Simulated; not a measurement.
All numbers below come from DFT PBE, scalar-relativistic, plane waves, PAW. All cells share a 420 eV cutoff and Γ-centred k meshes spaced about 0.3 Å⁻¹ or finer (0.25 for metals, 2π included). No spin polarisation in the final relaxations.

All energies are static (0 K, no zero-point motion). All come from trial cells, and lower structures may exist.

Problem. Which of these relaxed structures of Hf₄N is the lowest in energy?
A. Space group I4/mmm (No. 139), tetragonal, a = 4.494 Å, c = 9.194 Å. Around Hf on a site of symmetry mmm lie 2 N at 2.25 Å and 12 Hf at 3.16–3.27 Å; around Hf on a site of symmetry 4mm lie 1 N at 2.22 Å and 12 Hf at 3.16–3.27 Å; around N lie 6 Hf at 2.22–2.25 Å.
B. Space group Cmce (No. 64), orthorhombic, a = 6.416 Å, b = 11.280 Å, c = 5.159 Å. Hf on a site of symmetry m is surrounded by 1 N at 2.24 Å and 12 Hf at 3.16–3.32 Å; Hf on a site of symmetry 2 is surrounded by 2 N at 2.23 Å and 12 Hf at 3.10–3.32 Å; around N lie 6 Hf at 2.23–2.24 Å.
C. Space group P-3m1 (No. 164), trigonal, a = 3.215 Å, c = 10.290 Å. Around Hf on its first site lie 3 N at 2.27 Å and 12 Hf at 3.18–3.22 Å; Hf on its second site has 12 Hf at 3.14–3.22 Å; around N lie 6 Hf at 2.27 Å.

Solution. B. It has space group Cmce (No. 64); the next, A, with space group I4/mmm (No. 139), lies 37 meV/atom higher. Counting Hf atoms around N (those within 1.25 times the shortest such distance or 1.15 times the sum of covalent radii, 1.27 where that leaves under three), the lowest and the next both have N 6.

These runs have no spin–orbit coupling, which can matter for Hf. A magnetic state wasn't ruled out in cells without spin, among them I4/mmm, P-3m1. With atoms moved at random, Cmce came back. Without a clear test, and held by symmetry: I4/mmm and P-3m1.

Some types were kept out of the candidates beforehand, so the set may lack a known form.

Time and hardware: 6 of the runs behind this (PBE cell relaxation; inputs of 5 to 10 atoms) took 7.5 s to 2.1 min of wall time each (median 27 s), on one thread of AMD EPYC 9R45 (Zen 5). Launch command: `dft run input.yaml --threads 1 --pin off --max-ram 2560MiB --backend cpu --events-out ev --progress --plain --runs-dir out`. The hosts were shared, and the program was a development build.
